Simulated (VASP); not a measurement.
Here is a VASP 6.6.1 calculation.

The input INCAR:

```
PREC = Accurate ; ENCUT = 520
EDIFF = 1E-7 ; ISMEAR = 0
SIGMA = 0.03 ; LREAL = F
LASPH = T ; NELM = 120
ALGO = Normal ; ISIF = 3
LWAVE = F ; LCHARG = F
GGA = PE ; IBRION = 2
NSW = 60 ; EDIFFG = -0.005
POTIM = 0.3 ; KPAR = 2
```

KPOINTS

```
Automatic mesh
0
Gamma
  8 8 4
```

The input POSCAR:

```
MgZn2O3                                 
1.0
    3.2711622202      0.0000000000     -0.0000000000
   -1.6355811151      2.8329095827     -0.0000000000
   -0.0000000000     -0.0000000000      7.9741667378
  Mg              Zn              O             
     1     2     3
Direct
     0.0000000000000000    0.0000000000000000    0.9971650298992746
     0.6666666699999979    0.3333333300000021    0.6688115759038258
     0.3333333300000021    0.6666666699999979    0.3329980381666571
     0.6666666699999979    0.3333333300000021    0.9200653894423151
     0.3333333300000021    0.6666666699999979    0.5840480754657437
     1.0000000000000000    0.0000000000000000    0.2470376411221788
```

Potentials or basis: VASP PAW PBE potentials, release 64 (Mg, Zn, O).

Launch:

```bash
$ cat potpaw_PBE.64/Mg/POTCAR potpaw_PBE.64/Zn/POTCAR potpaw_PBE.64/O/POTCAR > POTCAR
$ mpirun -np 2 vasp_std > vasp.out
```

What does it give for the band gap on the k mesh?

1.22 eV, direct.

Final structure:
```yaml
crystal:
  lattice:
    - [3.27110, 0.00000, 0.00000]
    - [-1.63555, 2.83286, 0.00000]
    - [0.00000, 0.00000, 7.97433]
  atoms:
    - { symbol: Mg, position: [0.00000, 0.00000, 0.99716] }
    - { symbol: Zn, position: [0.66667, 0.33333, 0.66882] }
    - { symbol: Zn, position: [0.33333, 0.66667, 0.33300] }
    - { symbol: O, position: [0.66667, 0.33333, 0.92007] }
    - { symbol: O, position: [0.33333, 0.66667, 0.58406] }
    - { symbol: O, position: [0.00000, 0.00000, 0.24701] }
```

A k mesh can miss the band edges. As with any semilocal functional, this PBE gap is likely too small.

Cost: the PBE cell relaxation behind this (6 atoms in its input) needed 48 s of wall time on 2 MPI ranks of Intel Xeon Platinum 8488C (Sapphire Rapids). The host was shared with other jobs, which can slow a run.
